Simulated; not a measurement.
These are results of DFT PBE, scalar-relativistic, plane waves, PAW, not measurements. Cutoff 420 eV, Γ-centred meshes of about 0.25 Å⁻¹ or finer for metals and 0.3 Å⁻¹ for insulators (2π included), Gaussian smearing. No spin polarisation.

These relaxed cells of BeZn₂Te₃ all derive from the zinc-blende structure, more or less distorted, and differ in how Be and Zn are arranged on its sites.

Cell 1.

```xyz
6
Lattice="-2.1179 2.1179 9.0746 2.1179 -2.1179 9.0746 2.1179 2.1179 -9.0746" Properties=species:S:1:pos:R:3 pbc="T T T"
Be    0.0000    0.0000    0.0000
Zn    0.0000    0.0000   12.0185
Zn    0.0000    0.0000    6.1307
Te    2.1179    0.0000    4.5373
Te    0.0000    2.1179    1.3372
Te    0.0000    2.1179    7.7374
```

Cell 2.

```xyz
6
Lattice="-2.1182 6.3577 3.0137 2.1182 -6.3577 3.0137 2.1182 6.3577 -3.0137" Properties=species:S:1:pos:R:3 pbc="T T T"
Be    0.0000    0.0000    0.0084
Zn    0.0000    4.2773    0.0024
Zn    0.0000    8.4380    0.0024
Te    2.1182    4.3485   -1.5983
Te    0.0000    2.0091    1.4154
Te    0.0000    6.3577    1.6764
```

Cell 3.

```xyz
6
Lattice="4.2506 0.0000 0.0000 -2.1253 3.6812 0.0000 0.0000 0.0000 10.4343" Properties=species:S:1:pos:R:3 pbc="T T T"
Be    0.0000    0.0000    0.0053
Zn    2.1253    1.2271    3.4165
Zn    0.0000    2.4541    7.0396
Te    0.0000    0.0000    2.4528
Te    0.0000    2.4541    9.7073
Te    2.1253    1.2271    6.0727
```

Problem. Rank the orderings by energy per atom.

Solution. Cell 2 (Imm2) is lowest; cell 1 (I-4m2) lies 9 meV/atom higher and cell 3 (P3m1) lies 19 meV/atom higher. Cell 2, 27.1 Å³/atom, gap 1.72 eV on its mesh: around Be lie 4 Te at 2.45–2.51 Å; around Zn lie 4 Te at 2.66–2.67 Å; Te on a site of symmetry m is surrounded by 1 Be at 2.45 Å and 3 Zn at 2.66–2.67 Å; around Te on a site of symmetry mm2 lie 2 Be at 2.51 Å and 2 Zn at 2.67 Å. Cell 1, 27.1 Å³/atom, gap 1.68 eV on its mesh: Be has 4 Te at 2.50 Å; Zn is surrounded by 4 Te at 2.65–2.66 Å; Te on a site of symmetry -4m2 is surrounded by 4 Zn at 2.65 Å; Te on a site of symmetry 2mm is surrounded by 2 Be at 2.50 Å and 2 Zn at 2.66 Å. Cell 3, 27.2 Å³/atom, gap 1.61 eV on its mesh: Be has 4 Te at 2.45–2.56 Å; Zn on its first site has 4 Te at 2.64–2.66 Å; around Zn on its second site lie 4 Te at 2.64–2.67 Å; Te on its first site is surrounded by 1 Be at 2.45 Å and 3 Zn at 2.64 Å; 2 more sites not described.

These runs have no spin–orbit coupling, which can matter for Te. Kohn–Sham gaps at this level usually fall short of measured ones. The missing spin–orbit coupling can work the other way here. With atoms moved at random, cell 2 came back. Cell 1 and cell 3 had no clear such test and can be saddle points. Other orderings may lie lower. Some types were kept out of the candidates beforehand, so the set may lack a known form.

Cost: 4 of the runs behind this (PBE cell relaxation; inputs of 6 to 12 atoms) took 2 to 7.7 min of wall time each, on one thread of Intel Xeon at 2.5 GHz (Skylake/Cascade Lake). Launch command: `dft run input.yaml --threads 1 --pin off --max-ram 2560MiB --backend cpu --events-out ev --progress --plain --runs-dir out`. The hosts were shared, and the program was a development build.
